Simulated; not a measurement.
**What a trial cell of AlCl₃ relaxes into**

The calculation used DFT PBE, scalar-relativistic, plane waves, PAW. Cutoff 420 eV, Γ-centred k mesh, Gaussian smearing, no spin polarisation in the final step.

AlCl₃ was placed on the sites of a reported GeP3 cell (R-3m, No. 166), with Al in place of Ge, Cl in place of P, at a guessed volume.

```yaml
crystal:
  lattice:
    - [3.86686, 2.23253, 3.63175]
    - [-3.86686, 2.23253, 3.63175]
    - [0.00000, -4.46507, 3.63175]
  atoms:
    - { symbol: Al, position: [0.26900, 0.26900, 0.26900] }
    - { symbol: Al, position: [0.73100, 0.73100, 0.73100] }
    - { symbol: Cl, position: [0.79700, 0.25200, 0.79700] }
    - { symbol: Cl, position: [0.79700, 0.79700, 0.25200] }
    - { symbol: Cl, position: [0.25200, 0.79700, 0.79700] }
    - { symbol: Cl, position: [0.20300, 0.74800, 0.20300] }
    - { symbol: Cl, position: [0.74800, 0.20300, 0.20300] }
    - { symbol: Cl, position: [0.20300, 0.20300, 0.74800] }
```

Cell and atoms relax at zero pressure; the relaxation can't lower the symmetry of the start. After a coarse first stage the cell is made exact in the group found at 0.06 Å.

Energies over the elements count from the elements' standard structures at the same level (Cl₂ as a molecule), with no empirical corrections.

**Question.** Which crystal results?

**Answer.** It keeps R-3m (No. 166), but not the shape of the type it started on. Conventional cell: a = 10.549 Å, c = 15.233 Å. Al has 3 Cl at 2.08 Å; around Cl lie 1 Al at 2.08 Å.

```cif
data_structure
_symmetry_space_group_name_H-M 'R-3m:H'
_symmetry_Int_Tables_number 166
_cell_length_a 10.5492
_cell_length_b 10.5492
_cell_length_c 15.2333
_cell_angle_alpha 90.000
_cell_angle_beta 90.000
_cell_angle_gamma 120.000
_cell_volume 1468.12
loop_
_atom_site_label
_atom_site_type_symbol
_atom_site_symmetry_multiplicity
_atom_site_Wyckoff_symbol
_atom_site_fract_x
_atom_site_fract_y
_atom_site_fract_z
_atom_site_occupancy
Al1 Al 6 c 0.33333 0.66667 0.95159 1
Cl1 Cl 18 h 0.44721 0.55279 0.38139 1
```

**Question.** What are its volume, energy, density and gap?

**Answer.** The volume per atom is 61.2 Å³ and the density is 0.9 g/cm³. The energy over the elements is -1.388 eV/atom. The gap on the 3×3×3 mesh is 4.78 eV.

The final run used a 3×3×3 mesh on its 8-atom cell and 0.02 eV smearing. Weakly bound directions are ill-defined at this level, which has no dispersion term. A structure relaxed within its symmetry needn't be a true minimum.

Time and hardware: 6 timed runs behind this needed 1.9 to 72 s of wall time each (median 11 s), on one thread of Intel Xeon Platinum 8175M (Skylake/Cascade Lake), where recorded. Among them: PBE single point, 2.6 s; PBE cell relaxation (3 runs), 15 to 72 s each. Launch command of the longest: `dft run input.yaml --threads 1 --pin off --max-ram 2560MiB --backend cpu --events-out ev --progress --plain --runs-dir out`. The times give a sense of scale, and aren't a controlled comparison. Some hosts were shared, so the times are rough. The program was a development build.
